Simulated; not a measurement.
input.yaml

```yaml
crystal:
  lattice:
    - [0.0, 1.6874902469, 1.6874902469]
    - [1.6874902469, 0.0, 1.6874902469]
    - [1.6874902469, 1.6874902469, 0.0]
  atoms:
    - { symbol: Fe, position: [0.0, 0.0, 0.0] }
hamiltonian:
  xc: lda
  pseudopotentials:
    kind: paw_fr
    paw:
      Fe: "pseudopotentials/Fe.paw"
basis:
  ecutwfc: 420
  fft_grid_basis: typed
kpoints:
  mp_grid: { grid: [16, 16, 16], shift: [0, 0, 0] }
magnetization:
  noncollinear: true
  spin_orbit: true
scf:
  occupations: { method: fermi_dirac, width: 0.1 }
output:
  write_density: true
  write_potential: true
  elf: true
  volumetric_format: npy
```

Terminal output

```
Warning: the record states the generating functional pbe (its physics header spells it `PBE`), which answers neither for hamiltonian.xc's functional nor for the lda family's — results may be inconsistent (PPs are generated against a specific XC)
Engine: dft, aarch64-unknown-linux-gnu
Pseudopotentials: kind: paw_fr
Pseudopotential: Fe, paw_fr, valence charge 16, recommended cutoff 420 eV (normal) 
Functional definition: SPW92
  exchange = slater_x
  correlation = pw_c
non-collinear run that drives no moment, with spin-orbit: no starting moment large enough to seed its density (crystal.atoms[].spin), no starting occupations that ask for one, no magnetisation constraint and no magnetic field, so the semilocal B_xc is pinned to zero
Crystal: 1 atoms, lattice volume = 9.611 Å³
Basis set: ecut = 420 eV, 169 PW (Γ)
Bands: 24, of which v1, the nominal top of the filled ones, is band 16 counted from 1 (15 counted from 0)
Symmetry: 48 space group operations + 48 with time reversal
Magnetic group: BNS 225.117 (UNI 1619), of the structure as read, at distance tolerance 2.1e-5 Å
k-points: 145 of 4096
Projection manifold: j_resolved (fully-relativistic pseudo-atomic orbitals)
Non-local potential: Fe, projectors of the file, l = 0: 3, l = 1: 4, l = 2: 6, l = 3: 2
PAW form: soft (Blöchl's): semilocal exchange-correlation on the pseudo side does not see the compensation charge
PAW frozen core: Fe, regenerated for the run's functional, and the local potential with it (the file was generated under x = pbe(κ = 0.804, μ = 0.2195149727645171), c = pbe(β = 0.06672455060314922))
PAW one-centre angular grid: Fe, 590 points (default); XC on 64 Gauss nodes
Initial density: superposition of atomic densities (chi_scale 0.1, normalization cell)
Initial wavefunctions: pseudopotential atomic-orbital guess
Functional: x = slater, c = lda
SCF iter   1: F=—  HF=-4420.584561 eV  |F-HF|=—  |Δ(HF+E_count)|=         —  Δρ=1.50e-1  dr2=1.26e0  dr2_m=0.00e0 (ungated)  ethr=3.10e-3  |M|=0.00e0 ∫|m|=0.00e0 μB  |m|>n=0.0e0 m-floor=0.0e0 τ_xc=0.0e0  β_m=0.30  ⟨swp⟩=6.3  Hψ=8836  notcnv=0  defer=30
SCF iter   2: F=—  HF=-4420.274591 eV  |F-HF|=—  |Δ(HF+E_count)|=   3.10e-1  Δρ=8.33e-3  dr2=3.01e-3  dr2_m=0.00e0 (ungated)  ethr=3.10e-3  |M|=0.00e0 ∫|m|=0.00e0 μB  |m|>n=0.0e0 m-floor=0.0e0 τ_xc=0.0e0  β_m=0.30  ⟨swp⟩=3.4  Hψ=3944  notcnv=0  defer=132
SCF iter   3: F=—  HF=-4420.248114 eV  |F-HF|=—  |Δ(HF+E_count)|=   2.65e-2  Δρ=1.15e-2  dr2=6.39e-3  dr2_m=0.00e0 (ungated)  ethr=1.88e-5  |M|=0.00e0 ∫|m|=0.00e0 μB  |m|>n=0.0e0 m-floor=0.0e0 τ_xc=0.0e0  β_m=0.51  ⟨swp⟩=2.2  Hψ=3382  notcnv=0  defer=132
SCF iter   4: F=—  HF=-4420.230027 eV  |F-HF|=—  |Δ(HF+E_count)|=   1.81e-2  Δρ=1.32e-3  dr2=8.81e-5  dr2_m=0.00e0 (ungated)  ethr=1.88e-5  |M|=0.00e0 ∫|m|=0.00e0 μB  |m|>n=0.0e0 m-floor=0.0e0 τ_xc=0.0e0  β_m=0.75  ⟨swp⟩=2.0  Hψ=3246  notcnv=0  defer=132
SCF iter   5: F=—  HF=-4420.229458 eV  |F-HF|=—  |Δ(HF+E_count)|=   5.69e-4  Δρ=3.29e-4  dr2=5.45e-6  dr2_m=0.00e0 (ungated)  ethr=5.51e-7  |M|=0.00e0 ∫|m|=0.00e0 μB  |m|>n=0.0e0 m-floor=0.0e0 τ_xc=0.0e0  β_m=0.88  ⟨swp⟩=2.0  Hψ=3068  notcnv=0  defer=132
SCF iter   6: F=-4420.229453 eV  HF=-4420.229453 eV  |F-HF|=3.60e-8  |Δ(HF+E_count)|=   5.47e-6  Δρ=2.76e-5  dr2=3.33e-8  dr2_m=0.00e0 (ungated)  ethr=6.25e-10  |M|=0.00e0 ∫|m|=0.00e0 μB  |m|>n=0.0e0 m-floor=0.0e0 τ_xc=0.0e0  ⟨swp⟩=4.6  Hψ=8256  notcnv=0
SCF 1 converged in 6 iterations: F = -4420.229453 eV  dr2 = 3.33e-8
SCF converged after 6 iterations
Magnetization: |M| = 0.0000 μB,  M = (+0.0000, +0.0000, +0.0000) μB
Absolute magnetization: 0.0000 μB (∫|m|)
  site 0: m = (+0.0000, +0.0000, +0.0000) μB, |m| = 0.0000 μB  (R = 0.98 Å)
Free energy (F): -4420.229453 eV
Harris-Foulkes:  -4420.229453 eV  (|F-HF|=3.60e-8)
Internal energy: -4420.179172 eV  (E = F + TS)
E sigma→0 (E₀):  -4420.204312 eV
Entropy (-TS):   -0.050281 eV (-50.281 meV/atom)
Fermi energy:    22.159912 eV
--- Per-component energies (eV) ---
  E_band       = -156.734960
  E_kinetic    = 357.898300
  E_local      = -1855.836191  (includes V_loc(G=0)·N_el)
  E_nonlocal   = 217.236446
  E_hartree    = 786.912527
  E_xc         = -119.664539
  E_vxc        = -154.908641  (∫ρ·V_xc dr)
  E_paw        = -1303.231212  (= ΣΔE_a)
  E_vpaw       = -294.940974  (= ΣTr[D̂ρ^β])
  E_aug_tail   = 0.000998  (compensation charges beyond the density's cutoff)
  E_ewald      = -2503.898833
  E_core_change = 0.403334  (= ΣΔE_core)
  E_smearing   = -0.050281  (= −TS)
  E_closure    = 0.000000  (closes the sum)
  Σ components = -4420.229453   (vs F -4420.229453, Δ=0.00e0)
--- Band table (eV; the first three rows and the last of 145) ---
  k-point 0: bands = ["-64.3614", "-64.3614", "-31.4245", "-31.4245", "-29.8505", "-29.8505", "-29.8505", "-29.8505", "12.8844", "12.8844", "20.2962", "20.2962", "20.2962", "20.2962", "20.3868", "20.3868", "22.0785", "22.0785", "22.0785", "22.0785", "45.2284", "45.2284", "51.1435", "51.1435"]
  k-point 1: bands = ["-64.3554", "-64.3554", "-31.4364", "-31.4364", "-29.8723", "-29.8723", "-29.8544", "-29.8544", "13.0611", "13.0611", "20.2463", "20.2463", "20.3470", "20.3470", "20.4230", "20.4230", "22.0484", "22.0484", "22.0546", "22.0546", "45.1504", "45.1504", "49.5046", "49.5046"]
  k-point 2: bands = ["-64.3383", "-64.3383", "-31.4711", "-31.4711", "-29.9330", "-29.9330", "-29.8657", "-29.8657", "13.5752", "13.5752", "20.0715", "20.0715", "20.4712", "20.4712", "20.5573", "20.5573", "21.9875", "21.9875", "22.0132", "22.0132", "44.3638", "44.3638", "47.3393", "47.3393"]
  k-point 144: bands = ["-64.1522", "-64.1522", "-31.8288", "-31.8288", "-30.3592", "-30.3592", "-30.2069", "-30.2069", "17.9727", "17.9727", "19.2782", "19.2782", "19.2933", "19.2933", "21.8960", "21.8960", "23.5756", "23.5756", "32.1150", "32.1150", "32.2468", "32.2468", "34.5386", "34.5386"]
```

Timing: the run behind this took 3.4 s of wall time on 2 threads of Arm Neoverse V2. The host was shared, so the time is rough. The program was a development build.
